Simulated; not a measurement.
# From the elastic tensor of MgTe₂ to moduli and sound speeds

Computed with an electronic-structure code, DFT PBE, scalar-relativistic, plane waves, PAW. Cutoff 420 eV, 4×4×4 k-points (Γ-centred), fixed occupations. No spin polarisation.

Space group Pa-3 (No. 205), cubic, a = 7.109 Å. Around Mg lie 6 Te at 2.98 Å; around Te lie 1 Te at 2.79 Å and 3 Mg at 2.98 Å.

The cell has the pyrite type, in a space group that the part of the Crystallography Open Database at hand lists for this formula; it was reached from a generator's guess. Spin–orbit coupling is left out, which matters for heavy elements.

Relaxed-ion constants (GPa, on the Cartesian axes of the calculation):
```
64.6 24.2 24.2  0.0  0.0  0.0
24.2 64.6 24.2  0.0  0.0  0.0
24.2 24.2 64.6  0.0  0.0  0.0
 0.0  0.0  0.0 22.8  0.0  0.0
 0.0  0.0  0.0  0.0 22.8  0.0
 0.0  0.0  0.0  0.0  0.0 22.8
```

Density 5.168 g/cm³; 12 atoms in 359.25 Å³.

With S = C⁻¹: B_V = (C11+C22+C33+2(C12+C13+C23))/9, G_V = (C11+C22+C33−C12−C13−C23+3(C44+C55+C66))/15, 1/B_R = S11+S22+S33+2(S12+S13+S23), 15/G_R = 4(S11+S22+S33−S12−S13−S23)+3(S44+S55+S66); Hill is their mean. Then v_l = √((B+4G/3)/ρ), v_t = √(G/ρ), v_m = [(2/v_t³+1/v_l³)/3]^(−1/3) and Θ = (ħ/k_B)·v_m·(6π²n/V)^(1/3) for n atoms in the volume V; E = 9BG/(3B+G), ν = (3B−2G)/(2(3B+G)) and A^U = 5G_V/G_R + B_V/B_R − 6.

```
Bulk modulus, Voigt / Reuss / Hill          : 37.6 / 37.6 / 37.6 GPa
Shear modulus, Voigt / Reuss / Hill         : 21.8 / 21.7 / 21.7 GPa
Young's modulus                             : 55 GPa
Poisson ratio                               : 0.258
Pugh ratio B/G                              : 1.73 (under 1.75, the rule of thumb for brittle)
Universal anisotropy index                  : 0.02
Longitudinal and transverse sound speeds    : 3591 and 2051 m/s
Debye temperature from the mean sound speed : 219 K
```

The PBE elastic-constant run behind this (12 atoms in its input) took 19 min of wall time on one thread of Arm Neoverse V1, with a peak memory of 1.1 GiB. Launch command: `dft run input.yaml --threads 1 --pin off --max-ram 2560MiB --backend cpu --events-out ev --progress --plain --runs-dir out`. The host was shared, so the time is rough. The program was a development build.
